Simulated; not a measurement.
**HgC₂Se₂N₂: settings compared**

The input file (plane waves):

```yaml
crystal:
  lattice:
    - [0.0, 4.136208, 0.0]
    - [5.565769, -2.068104, 0.0]
    - [0.605972, 0.0, -6.557047]
  atoms:
    - { symbol: C, position: [0.2597, 0.5194, 0.7739] }
    - { symbol: C, position: [0.7403, 0.4806, 0.2261] }
    - { symbol: Hg, position: [0.0, 0.0, 0.0] }
    - { symbol: "N", position: [0.358, 0.716, 0.8362] }
    - { symbol: "N", position: [0.642, 0.284, 0.1638] }
    - { symbol: Se, position: [0.1269, 0.2538, 0.6778] }
    - { symbol: Se, position: [0.8731, 0.7462, 0.3222] }
  symmetry: { tolerance: 0.0003 }
kpoints:
  mp_grid: { grid: [5, 5, 3], shift: [0, 0, 0] }
magnetization:
  spin_polarized: false
scf:
  occupations: { method: tetrahedron }
hamiltonian:
  pseudopotentials: { kind: paw }
  xc: r2scan
basis:
  ecutwfc: 500
output:
  forces: true
  stress: true
  eigenvalues: true
```

Launch command:

```bash
dft run input.yaml --threads 1 --pin off --max-ram 2560MiB --backend cpu --events-out ev --progress --plain --runs-dir out
```

Origin of the cell: a known structure type with other elements, at an estimated volume, so it need not be a known compound.

Output of this run (shortened):

```
Warning: output.forces, output.stress, relax.cell or npt_langevin: where a Kohn–Sham band that disperses or a degenerate level is filled in part under the method tetrahedron, the forces or th […]
band count auto-derived: 43 (N_el = 70.0; filled up to band 35; 42 by the electrons, moments and atoms)
Pseudopotentials: kind: paw
Pseudopotential: C, paw, valence charge 4, recommended cutoff 500 eV (meta_gga), C.paw
Pseudopotential: Hg, paw, valence charge 20, recommended cutoff 500 eV (meta_gga), Hg.paw
Pseudopotential: N, paw, valence charge 5, recommended cutoff 500 eV (meta_gga), N.paw
Pseudopotential: Se, paw, valence charge 16, recommended cutoff 500 eV (meta_gga), Se.paw
Functional definition: r2SCAN
  exchange = r2scan_x(k0 = k0, k1 = k1, a1 = a1)
  correlation = r2scan_c
Crystal: 7 atoms, lattice volume = 150.951 Å³
[… 17 lines left out …]
Initial density: superposition of atomic densities (neutral atoms: chi_scale 0, normalization atom), corrected by the library's trained network
Functional: x = r2scan, c = r2scan; τ floored in thin density (d = 2e-4 eV/Å³)
SCF iter   1: F=—  HF=-26053.561864 eV  Δρ=6.74e-3  dr2=5.46e-2  dr2_τ=6.50e-1
SCF iter   2: F=—  HF=-26053.581895 eV  Δρ=3.32e-3  dr2=6.67e-3  dr2_τ=1.82e-3  defer=47
SCF iter   3: F=—  HF=-26053.581951 eV  Δρ=1.28e-3  dr2=1.65e-3  dr2_τ=2.98e-4  defer=47
SCF iter   4: F=—  HF=-26053.582017 eV  Δρ=5.00e-4  dr2=3.67e-4  dr2_τ=5.02e-5  defer=47
SCF iter   5: F=—  HF=-26053.582026 eV  Δρ=1.06e-4  dr2=2.23e-5  dr2_τ=1.82e-6  defer=47
SCF iter   6: F=—  HF=-26053.582056 eV  Δρ=4.33e-5  dr2=4.04e-6  dr2_τ=1.74e-7  defer=47
SCF iter   7: F=—  HF=-26053.582058 eV  Δρ=1.41e-5  dr2=4.02e-7  dr2_τ=2.22e-8  defer=47
SCF iter   8: F=-26053.582058 eV  HF=-26053.582058 eV  Δρ=4.06e-6  dr2=2.99e-8  dr2_τ=3.03e-9
SCF 1 converged in 8 iterations: F = -26053.582058 eV  dr2 = 2.99e-8
SCF converged after 8 iterations
Stability not checked: this state was not tested for a lower state beside it, because cold or Methfessel-Paxton smearing, or corrected tetrahedra, fill the levels in a way that the test cannot read (fill_not_monotonic; […]
Free energy (F): -26053.582058 eV
Harris-Foulkes:  -26053.582058 eV  (|F-HF|=6.82e-9)
Internal energy: -26053.582058 eV  (E = F + TS)
E sigma→0 (E₀):  -26053.582058 eV
Fermi energy:    3.815921 eV
--- Per-component energies (eV) ---
  E_band       = -1598.351555
  E_kinetic    = 1272.788079
  E_local      = -10652.093951  (includes V_loc(G=0)·N_el)
  E_nonlocal   = -965.580513
  E_hartree    = 4795.156978
  E_xc         = -612.002717
  E_vxc        = -794.407918  (∫ρ·V_xc dr)
  E_paw        = -14280.875567  (= ΣΔE_a)
  E_vpaw       = -98.725961  (= ΣTr[D̂ρ^β])
  E_aug_tail   = 0.000004  (compensation charges beyond the density's cutoff)
  E_vtau       = 49.348713  (kinetic-family band-sum trace: ∫τ·v_τ [+ j·A + Jᵃ·Aᵃ] dr)
  E_ewald      = -5607.187226
  E_core_change = -3.787145  (= ΣΔE_core)
  E_smearing   = -0.000000  (= −TS)
  Σ components = -26053.582058   (vs F -26053.582058, Δ=0.00e0)
--- Forces (eV/Å), atoms counted from 1 ---
  atom   1  C      7.496070     0.000000    -3.033608
  atom   2  C     -7.496070     0.000000     3.033608
  atom   3  Hg     0.000000     0.000000     0.000000
  atom   4  N     -2.783237     0.000000     0.994750
  atom   5  N      2.783237     0.000000    -0.994750
  atom   6  Se    -4.188105     0.000000     2.620641
  atom   7  Se     4.188105     0.000000    -2.620641
  max |Σ_I F_I| component: 8.88e-16 eV/Å
--- Stress (GPa, compression-positive) ---
        9.078605      -0.000000      -1.681188
       -0.000000      -0.161961      -0.000000
       -1.681183      -0.000000       5.065729
  P = ⅓ Tr σ = 4.6608 GPa (46.608 kbar)
```

The same input was run again with these changes:

1. `hamiltonian.xc` r2scan → pbesol; `scf.occupations.method` tetrahedron → tetrahedron_uncorrected; `scf.eigensolver.kind` default → davidson
2. `scf.mixing.algorithm` default → broyden; `scf.mixing.beta` default → 0.9; `basis.ecutwfc` 500 → "33.1 Ry"
3. `accuracy` default → medium
4. `crystal.symmetry` { tolerance: 0.0003 } → { detect: false }

```csv
run,end,SCF iterations,P (GPa),max force component (eV/Å),moment (μB),ΔE(σ→0) (meV/atom)
base,converged,8,4.66,7.496,–,0
1,converged,8,4.82,6.765,–,–
2,converged,9,4.66,7.494,–,1.00
3,converged,8,4.66,7.496,–,0.00
4,converged,8,4.66,7.496,–,0.00
```

Energies are compared only where functional, datasets, charge and starting cell are the same.

Caveats of the base run: forces and stress under tetrahedra may miss the slope of the energy; no spin-orbit coupling, though heavy elements are present; the given cell is far from equilibrium, with atoms too close or a volume far off.

Run 2: the cutoff lies below the datasets' advice.

The base run took 24 s on 1 thread of Arm Neoverse V1 (shared host), peak memory 0.78 GiB, from the program's own first density.
